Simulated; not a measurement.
## Relaxation: VClO

Input:

```yaml
crystal:
  lattice:
    - [3.928898, 0.0, 0.0]
    - [-0.443566, 8.395891, 0.0]
    - [0.0, 0.0, 15.667043]
  atoms:
    - { symbol: V, position: [0.008582, 0.984136, 0.168414], spin: 2.0 }
    - { symbol: V, position: [0.974387, 0.840786, 0.353861], spin: 2.0 }
    - { symbol: V, position: [0.493141, 0.86951, 0.021625], spin: 2.0 }
    - { symbol: V, position: [0.478869, 0.719133, 0.223143], spin: 2.0 }
    - { symbol: Cl, position: [0.015506, 0.240492, 0.114015], spin: 0.0 }
    - { symbol: Cl, position: [0.006251, 0.104061, 0.297241], spin: 0.0 }
    - { symbol: Cl, position: [0.48978, 0.6071, 0.079752], spin: 0.0 }
    - { symbol: Cl, position: [0.489061, 0.470347, 0.262637], spin: 0.0 }
    - { symbol: O, position: [0.022291, 0.933693, 0.04161], spin: 0.0 }
    - { symbol: O, position: [0.015676, 0.785346, 0.234404], spin: 0.0 }
    - { symbol: O, position: [0.486666, 0.941223, 0.153672], spin: 0.0 }
    - { symbol: O, position: [0.494157, 0.798828, 0.343743], spin: 0.0 }
kpoints:
  mp_grid: { grid: [5, 2, 1], shift: [0.5, 0.5, 0.0] }
magnetization:
  spin_polarized: true
scf:
  occupations: { method: fermi_dirac }
  lower_state_search: "off"
hamiltonian:
  pseudopotentials: { kind: paw }
  xc: pbe
  hubbard:
    projectors: all-electron-ortho-atomic
    sites: [{ species: V, l: d, u: 6.22, j: 0.94 }]
basis:
  ecutwfc: 420
  fft_grid_basis: typed
relax:
  max_steps: 40
output:
  forces: true
  stress: true
  eigenvalues: true
  populations: true
  elf: true
  write_potential: true
  volumetric_format: npy
  dos:
    e_range: [-12, 8]
    de: 0.05
    projected: { site_lists: { Cl: [Cl], O: [O], V: [V] } }
    method: { smearing: { sigma: 0.1, scheme: gaussian } }
  write_density: true
  bader: false
checkpoint:
  read: saved_state
```

The command:

```bash
dft run input.yaml --threads 2 --pin off --max-ram 4096MiB --backend cpu --events-out ev --progress --plain --runs-dir out
```

Origin of the cell: a slab in vacuum, so it need not be a known compound.

The smearing width isn't typed, so it takes its default of 0.1 eV.

The saved state is a converged single point of the same cell. Its moments changed on the way.

Steps:

```
step  ΔF (meV/atom)  max force component (eV/Å)  SCF iterations  step was
   1            0.0                       2.681              36  accepted
   2         -121.2                       1.573              23  accepted
   3         -161.4                       0.439              47  accepted
   4         -164.9                       0.233              10  accepted
   5         -166.2                       0.068              21  accepted
   6         -166.7                       0.067              23  accepted
   7         -167.0                       0.036              22  accepted
   8         -167.7                       0.111              27  accepted
   9         -169.0                       0.145              19  accepted
  10         -171.5                       0.210              15  accepted
  11         -174.6                       0.187              13  accepted
  12         -178.3                       0.247              15  accepted
  13         -181.0                       0.164              12  accepted
  14         -183.1                       0.205              16  accepted
  15         -183.7                       0.191              14  accepted
  16         -184.3                       0.109               5  accepted
  17         -184.5                       0.026               9  accepted
  18         -184.6                       0.017              25  accepted
  19         -184.6                       0.008              17  accepted
```

Step 1, with forces in eV/Å:

```xyz
12
Lattice="3.929 0.000 0.000 -0.444 8.396 0.000 0.000 0.000 15.667" Properties=species:S:1:pos:R:3:forces:R:3 pbc="T T T" step=1
V    -0.403    8.263    2.639   -0.356    1.528   -2.681
V     3.455    7.059    5.544    0.503    0.382   -1.188
V     1.552    7.300    0.339   -0.218    0.886    2.493
V     1.562    6.038    3.496    0.625    0.471   -1.345
Cl   -0.046    2.019    1.786   -0.065    0.475   -0.430
Cl   -0.022    0.874    4.657   -0.041    0.502    2.657
Cl    1.655    5.097    1.249   -0.072    0.217   -1.142
Cl    1.713    3.949    4.115    0.162   -1.225    0.991
O    -0.327    7.839    0.652   -0.211   -1.336   -1.649
O    -0.287    6.594    3.672   -1.660   -1.243    0.522
O     1.495    7.902    2.408    1.514   -1.169   -0.168
O     1.587    6.707    5.385   -0.180    0.513    1.941
```

Step 3, with forces in eV/Å:

```xyz
12
Lattice="3.929 0.000 0.000 -0.444 8.396 0.000 0.000 0.000 15.667" Properties=species:S:1:pos:R:3:forces:R:3 pbc="T T T" step=3
V    -0.363    8.442    2.524   -0.219    0.232   -0.331
V     3.462    7.103    5.453    0.288   -0.149    0.128
V     1.578    7.320    0.542    0.224    0.064   -0.253
V     1.546    5.967    3.488    0.271   -0.317   -0.050
Cl   -0.109    2.096    1.496    0.015   -0.301    0.149
Cl    0.019    0.933    4.916    0.016    0.171   -0.011
Cl    1.595    5.111    1.045    0.003   -0.439    0.154
Cl    1.800    3.919    4.469   -0.020    0.121   -0.095
O    -0.345    7.603    0.521   -0.231    0.281    0.148
O    -0.387    6.575    3.586   -0.160   -0.056    0.186
O     1.583    7.821    2.412    0.077    0.266    0.065
O     1.556    6.751    5.490   -0.263    0.127   -0.091
```

Step 5, with forces in eV/Å:

```xyz
12
Lattice="3.929 0.000 0.000 -0.444 8.396 0.000 0.000 0.000 15.667" Properties=species:S:1:pos:R:3:forces:R:3 pbc="T T T" step=5
V    -0.397    8.445    2.479    0.027   -0.005    0.065
V     3.538    7.157    5.453   -0.023    0.001   -0.007
V     1.580    7.246    0.535    0.016    0.026    0.050
V     1.589    5.960    3.507   -0.035    0.030    0.001
Cl   -0.148    2.074    1.481    0.008   -0.004   -0.024
Cl   -0.013    0.986    4.875    0.068    0.005   -0.035
Cl    1.622    5.024    1.125   -0.035   -0.021    0.000
Cl    1.782    3.935    4.507   -0.006    0.017    0.012
O    -0.380    7.586    0.511    0.019   -0.015   -0.030
O    -0.380    6.578    3.605   -0.006   -0.002    0.026
O     1.574    7.833    2.382   -0.023   -0.031   -0.040
O     1.570    6.817    5.482   -0.010   -0.002   -0.018
```

Step 7, with forces in eV/Å:

```xyz
12
Lattice="3.929 0.000 0.000 -0.444 8.396 0.000 0.000 0.000 15.667" Properties=species:S:1:pos:R:3:forces:R:3 pbc="T T T" step=7
V    -0.391    8.425    2.442   -0.014   -0.033   -0.012
V     3.530    7.242    5.454   -0.009    0.030   -0.001
V     1.589    7.165    0.538   -0.018   -0.036   -0.014
V     1.576    5.980    3.550    0.014    0.028    0.003
Cl   -0.153    2.016    1.368   -0.001    0.007   -0.008
Cl    0.048    1.048    4.776   -0.017   -0.011    0.022
Cl    1.588    4.961    1.209    0.009    0.016   -0.004
Cl    1.779    3.995    4.624    0.001   -0.015    0.011
O    -0.377    7.501    0.496    0.008   -0.008    0.009
O    -0.388    6.596    3.631   -0.003    0.006   -0.026
O     1.572    7.808    2.361    0.017    0.002    0.016
O     1.562    6.905    5.493    0.013    0.014    0.004
```

Step 9, with forces in eV/Å:

```xyz
12
Lattice="3.929 0.000 0.000 -0.444 8.396 0.000 0.000 0.000 15.667" Properties=species:S:1:pos:R:3:forces:R:3 pbc="T T T" step=9
V    -0.389    8.358    2.320   -0.056    0.046   -0.108
V     3.538    7.492    5.450   -0.065    0.123   -0.145
V     1.603    6.912    0.543   -0.095   -0.118    0.096
V     1.576    6.050    3.671    0.023   -0.095    0.092
Cl   -0.168    1.836    1.031    0.016   -0.096    0.059
Cl    0.047    1.220    4.521   -0.013   -0.115    0.031
Cl    1.590    4.785    1.456    0.009    0.135    0.025
Cl    1.779    4.178    4.968   -0.012    0.090   -0.066
O    -0.378    7.243    0.464    0.071    0.004    0.079
O    -0.390    6.664    3.694    0.009    0.043    0.023
O     1.570    7.738    2.300    0.054   -0.029   -0.041
O     1.559    7.165    5.523    0.058    0.010   -0.045
```

Step 11, with forces in eV/Å:

```xyz
12
Lattice="3.929 0.000 0.000 -0.444 8.396 0.000 0.000 0.000 15.667" Properties=species:S:1:pos:R:3:forces:R:3 pbc="T T T" step=11
V    -0.391    8.283    2.195   -0.043    0.089   -0.095
V     3.538    7.758    5.404   -0.047    0.117   -0.187
V     1.598    6.644    0.589   -0.079   -0.103    0.176
V     1.579    6.125    3.791    0.019   -0.103    0.147
Cl   -0.153    1.628    0.711    0.031   -0.123    0.095
Cl    0.038    1.378    4.248    0.010   -0.128    0.012
Cl    1.592    4.626    1.736   -0.005    0.148    0.014
Cl    1.767    4.390    5.285   -0.026    0.105   -0.109
O    -0.381    6.973    0.482    0.071   -0.008    0.050
O    -0.387    6.742    3.745    0.004    0.065    0.048
O     1.572    7.665    2.247    0.024   -0.087   -0.094
O     1.562    7.430    5.509    0.042    0.027   -0.056
```

Step 13, with forces in eV/Å:

```xyz
12
Lattice="3.929 0.000 0.000 -0.444 8.396 0.000 0.000 0.000 15.667" Properties=species:S:1:pos:R:3:forces:R:3 pbc="T T T" step=13
V    -0.392    8.205    2.089   -0.003    0.012   -0.046
V     3.539    8.007    5.326   -0.014   -0.036   -0.118
V     1.584    6.395    0.667   -0.021    0.002    0.096
V     1.577    6.199    3.893    0.018    0.028    0.164
Cl   -0.071    1.421    0.468    0.019   -0.056    0.044
Cl    0.048    1.500    3.987    0.002   -0.058   -0.017
Cl    1.580    4.504    2.005    0.001    0.083    0.006
Cl    1.699    4.602    5.530   -0.019    0.034   -0.072
O    -0.385    6.726    0.523    0.023   -0.014    0.054
O    -0.389    6.817    3.786    0.017    0.083    0.036
O     1.575    7.593    2.201   -0.023   -0.127   -0.077
O     1.570    7.673    5.469    0.001    0.051   -0.071
```

Step 15, with forces in eV/Å:

```xyz
12
Lattice="3.929 0.000 0.000 -0.444 8.396 0.000 0.000 0.000 15.667" Properties=species:S:1:pos:R:3:forces:R:3 pbc="T T T" step=15
V    -0.390    8.110    1.984    0.024   -0.001   -0.016
V     3.534    8.255    5.226    0.014   -0.049   -0.106
V     1.576    6.147    0.767    0.029    0.006    0.087
V     1.575    6.294    3.998    0.002    0.039    0.112
Cl    0.043    1.194    0.237    0.001   -0.105    0.057
Cl    0.038    1.603    3.701   -0.009   -0.158    0.036
Cl    1.591    4.400    2.293    0.006    0.191   -0.049
Cl    1.593    4.832    5.763   -0.003    0.085   -0.092
O    -0.384    6.463    0.587   -0.025    0.076    0.061
O    -0.390    6.898    3.823    0.014    0.123    0.039
O     1.578    7.512    2.160   -0.038   -0.173   -0.055
O     1.573    7.934    5.403   -0.013   -0.035   -0.076
```

Step 17, with forces in eV/Å:

```xyz
12
Lattice="3.929 0.000 0.000 -0.444 8.396 0.000 0.000 0.000 15.667" Properties=species:S:1:pos:R:3:forces:R:3 pbc="T T T" step=17
V    -0.388    8.095    1.988   -0.006    0.006   -0.001
V     3.537    8.257    5.226   -0.001   -0.005   -0.020
V     1.579    6.148    0.764    0.000    0.004    0.020
V     1.575    6.311    4.002    0.007   -0.006    0.004
Cl    0.048    1.153    0.227    0.000   -0.003   -0.004
Cl    0.035    1.585    3.693   -0.001   -0.011   -0.001
Cl    1.594    4.424    2.300    0.002    0.013   -0.005
Cl    1.583    4.858    5.764    0.000    0.001    0.003
O    -0.386    6.465    0.599    0.003   -0.016   -0.018
O    -0.389    6.911    3.829   -0.002    0.002   -0.024
O     1.576    7.495    2.160    0.001   -0.002    0.026
O     1.573    7.939    5.391   -0.003    0.015    0.020
```

Step 19, with forces in eV/Å:

```xyz
12
Lattice="3.929 0.000 0.000 -0.444 8.396 0.000 0.000 0.000 15.667" Properties=species:S:1:pos:R:3:forces:R:3 pbc="T T T" step=19
V    -0.389    8.086    1.979   -0.003    0.007    0.005
V     3.536    8.275    5.216    0.003    0.002    0.003
V     1.579    6.131    0.775   -0.003   -0.004   -0.005
V     1.575    6.319    4.011    0.002   -0.008   -0.006
Cl    0.056    1.129    0.205    0.000   -0.001    0.001
Cl    0.029    1.589    3.667    0.001   -0.004   -0.004
Cl    1.601    4.420    2.324   -0.001    0.004    0.002
Cl    1.575    4.881    5.785    0.000    0.003   -0.002
O    -0.386    6.444    0.603    0.003   -0.001    0.000
O    -0.389    6.918    3.830   -0.002   -0.001    0.005
O     1.576    7.488    2.160    0.002    0.001   -0.002
O     1.572    7.961    5.387   -0.003    0.002    0.002
```

| Quantity | Value |
| --- | --- |
| Free energy lowered by | 184.6 meV/atom |
| Final pressure | -1.09 GPa |
| Relaxation steps listed | 19 |
| Site moments at the end (small spheres, which read low) | V1 +1.6, V2 +1.5, V3 +1.5, V4 +1.6 μB |
| Total moment | 8.00 μB |

Caveats: no dipole correction across the slab; stress and pressure are means over slab and vacuum; the SCF threshold is looser than advised for a stress; the exchange-correlation potential is rough where the density is thin; the magnetic state was chosen at the start cell and may not be the lowest after relaxing.

The run took 17 min on 2 threads of AMD EPYC 7R43 64-Core Processor (Zen 3), with other jobs on the host, peak memory 1.1 GiB, from a saved density.
